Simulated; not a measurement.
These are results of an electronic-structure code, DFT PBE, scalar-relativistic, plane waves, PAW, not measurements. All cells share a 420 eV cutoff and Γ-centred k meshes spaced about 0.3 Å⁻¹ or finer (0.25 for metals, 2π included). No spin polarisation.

Temperature and zero-point effects are left out.

Two relaxed structures of Ge₃P₅:

A.

```
CELL_PARAMETERS angstrom
-2.55785 2.55785 5.14140
2.55785 -2.55785 5.14140
2.55785 2.55785 -5.14140
ATOMIC_POSITIONS crystal
Ge 0.75000 0.25000 0.50000
Ge 0.25000 0.75000 0.50000
Ge 0.50000 0.50000 0.00000
P 0.24094 0.24094 0.00000
P 0.75906 0.75906 0.00000
P 0.50000 0.00000 0.50000
P 0.00000 0.50000 0.50000
P 0.00000 0.00000 0.00000
```

B.

```
CELL_PARAMETERS angstrom
-2.56268 2.56268 5.12690
2.56268 -2.56268 5.12690
2.56268 2.56268 -5.12690
ATOMIC_POSITIONS crystal
Ge 0.24438 0.24438 0.00000
Ge 0.75562 0.75562 0.00000
Ge 0.50000 0.50000 0.00000
P 0.75000 0.25000 0.50000
P 0.25000 0.75000 0.50000
P 0.00000 0.00000 0.00000
P 0.50000 0.00000 0.50000
P 0.00000 0.50000 0.50000
```

**Question.** Which arrangement of the elements on these sites is preferred, and by what margin?

**Answer.** A is lower, by 37 meV/atom. The two share one framework of sites and differ in which element sits where. A has space group I4/mmm (No. 139), 16.8 Å³/atom and no gap on its mesh; B has space group I4/mmm (No. 139), 16.8 Å³/atom and no gap. Counting P atoms around Ge (those within 1.25 times the shortest such distance or 1.15 times the sum of covalent radii, 1.27 where that leaves under three; a slash parts the counts of unlike sites), A has Ge 6 and B has Ge 4/5. B holds Ge–Ge units of three or more atoms (shortest 2.62 Å); in A the shortest Ge–Ge distance is 3.62 Å. Even the lower one lies +0.11 eV/atom against the reference forms of the elements (uncorrected), so neither is stable at this level. In A, Ge on a site of symmetry -4m2 is surrounded by 6 P at 2.56–2.57 Å; Ge on a site of symmetry 4/mmm has 6 P at 2.56–2.66 Å; P on a site of symmetry 4mm is surrounded by 1 P at 2.48 Å and 5 Ge at 2.56–2.66 Å; 2 more sites not described. In B, around Ge on a site of symmetry 4mm lie 5 P at 2.51–2.56 Å and 1 Ge at 2.62 Å; Ge on a site of symmetry 4/mmm has 4 P at 2.56 Å and 2 Ge at 2.62 Å; around P on a site of symmetry -4m2 lie 4 Ge at 2.56 Å and 2 P at 2.56 Å; 2 more sites not described. Both come from invented guesses. The lowest form computed isn't among them: it has space group R3m (No. 160), 17.8 Å³/atom and lies 65 meV/atom below the best shown.

In I4/mmm at 16.8 Å³/atom an odd number of electrons in the primitive cell allows no gap without spin; a larger cell or a magnetic state could open one.

Wall times, where recorded: PBE cell relaxation (12 runs, 8 to 16 atoms), 7.4 to 95 s each on one thread; PBE phonon run, 3.5 min on 3 threads. They ran on Intel Xeon Platinum 8488C (Sapphire Rapids). Launch command of the longest: `dft run input.yaml --threads 3 --pin off --max-ram 7680MiB --backend cpu --events-out ev --progress --plain --runs-dir out`. This isn't a like-for-like benchmark. The hosts were shared with other jobs. The program was a development build.
